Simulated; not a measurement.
Here is an unrelaxed guess for HfGe₃W₂.

```cif
data_structure
_symmetry_space_group_name_H-M 'P 1'
_symmetry_Int_Tables_number 1
_cell_length_a 6.6977
_cell_length_b 6.6977
_cell_length_c 3.8786
_cell_angle_alpha 90.000
_cell_angle_beta 90.000
_cell_angle_gamma 142.114
_cell_volume 106.85
loop_
_atom_site_label
_atom_site_type_symbol
_atom_site_fract_x
_atom_site_fract_y
_atom_site_fract_z
_atom_site_occupancy
Hf1 Hf 0.00000 0.00000 0.50000 1
Ge1 Ge 0.17026 0.82974 0.00000 1
Ge2 Ge 0.82974 0.17026 0.00000 1
Ge3 Ge 0.50000 0.50000 0.00000 1
W1 W 0.66522 0.33478 0.00000 1
W2 W 0.33478 0.66522 0.00000 1
```

All numbers below come from DFT PBE, scalar-relativistic, plane waves, PAW. Settings: cutoff 420 eV, Γ-centred mesh 4×4×4 on the computed 6-atom cell, Gaussian smearing of 0.10 eV; no spin polarisation.

Energies over the elements count from the elements' standard structures at the same level, with no fitted energy shifts.

Question: What does a single point on this coarse mesh give?

Answer: The pressure is 60.6 GPa (the mean over three directions, positive in compression), the largest force is 9.71 eV/Å, and the energy is +2.35 eV/atom against the elements. The shortest distance is 2.08 Å.

Question: How much does it gain on relaxing, and where does it end?

Answer: Relaxing gains about 1.8 eV/atom (the start's value is from the coarse mesh, so the gain is rough) in 28 ionic steps and ends at +0.51 eV/atom on the finer mesh. The symmetry stays Cmmm (No. 65). The volume per atom grows by 1.9 %, from 17.8 to 18.2 Å³. The shortest distance goes from 2.08 Å (Ge–W) to 2.53 Å (Ge–W). Conventional cell: a = 5.100 Å, b = 15.321 Å, c = 2.788 Å. Hf is surrounded by 2 Hf at 2.79 Å and 8 Ge at 2.89–2.91 Å; Ge on a site of symmetry m2m is surrounded by 3 W at 2.55–2.60 Å, 2 Ge at 2.79 Å and 2 Hf at 2.89 Å; W is surrounded by 4 Ge at 2.53–2.60 Å and 2 W at 2.79 Å; 1 more site not described.

The last run used an 8×8×14 mesh (in the run's order of axes) for its 6-atom cell and Gaussian smearing of 0.10 eV. Spin–orbit coupling, which can matter for Hf and W, is left out. The relaxation can't lower the symmetry of the start. A structure relaxed within its symmetry needn't be a true minimum. Another cell of HfGe3W2 relaxed alike, in Cmmm, lies 267 meV/atom lower, so this cell isn't the stable form at this level.

Wall times with 6 atoms in the input, where recorded: PBE single point, 10 s; PBE cell relaxation (4 runs), 96 s to 8 min each. They ran on one thread of Arm Neoverse V1. Launch command: `dft run input.yaml --threads 1 --pin off --max-ram 2560MiB --backend cpu --events-out ev --progress --plain --runs-dir out`. This isn't a like-for-like benchmark. The hosts were shared with other jobs. The program was a development build.
